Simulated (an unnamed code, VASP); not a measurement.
## Co in VASP and in the unnamed code

INCAR

```
  PREC = Accurate
  ENCUT = 520
  EDIFF = 1E-6
  ISMEAR = -1
  SIGMA = 0.1
  LREAL = False
  LASPH = True
  NELM = 100
  ALGO = Normal
  ISIF = 2
  LWAVE = False
  LCHARG = False
  GGA = RE
  NBANDS = 10
```

The input KPOINTS:

```
Automatic mesh
0
Gamma
  15 15 15
```

Contents of POSCAR:

```
Co
1.0
    2.3301404668      0.0000000000      0.0000000000
    0.0000000000      2.3301404668      0.0000000000
    0.0000000000      0.0000000000      2.3301404668
Co
1
Direct
    0.0000000000      0.0000000000      0.0000000000
```

Input for the unnamed code:

```yaml
crystal:
  lattice:
    - [2.3301404668, 0.0, 0.0]
    - [0.0, 2.3301404668, 0.0]
    - [0.0, 0.0, 2.3301404668]
  atoms:
    - { symbol: Co, position: [0.0, 0.0, 0.0] }
hamiltonian:
  xc: revpbe
  pseudopotentials:
    kind: paw
    paw:
      Co: "pseudopotentials/Co.paw"
basis:
  ecutwfc: 420
  fft_grid_basis: typed
kpoints:
  mp_grid: { grid: [15, 15, 15], shift: [0, 0, 0] }
magnetization:
  spin_polarized: false
scf:
  occupations: { method: fermi_dirac, width: 0.1 }
  lower_state_search: "off"
output:
  stress: true
```

Alike in both runs: task single point; functional revPBE; k mesh 15 × 15 × 15; occupations fermi-dirac, width 0.1 eV; no spin polarisation.

```csv
,VASP,unnamed code
version,VASP 6.6.1,unnamed code
potentials or method,"VASP PAW PBE potentials, release 64 (Co)","plane waves (420 eV) with PAW, scalar-relativistic"
plane-wave cutoff (eV),520,420
valence electrons in the cell,9,17
```

|  | VASP | unnamed code | unnamed code less VASP |
| --- | --- | --- | --- |
| pressure (GPa) | -6.5 | -6.0 | +0.48 |

The two sets of potentials don't hold the same shells in valence.

Caveats: the PAW data sets were made with another functional, which shifts forces and pressure a little (VASP); the run has no spin polarisation. Spin polarisation is off, so any magnetic state and its effect on volume and gap are missing.

Time and hardware:

- unnamed code: 1.1 s of wall time on 2 threads of an Arm Neoverse N1.

Each run was timed once on a shared host, so it is rough. A run may also have computed things that aren't shown. The unnamed code was a development build. These times show the scale of the cost.
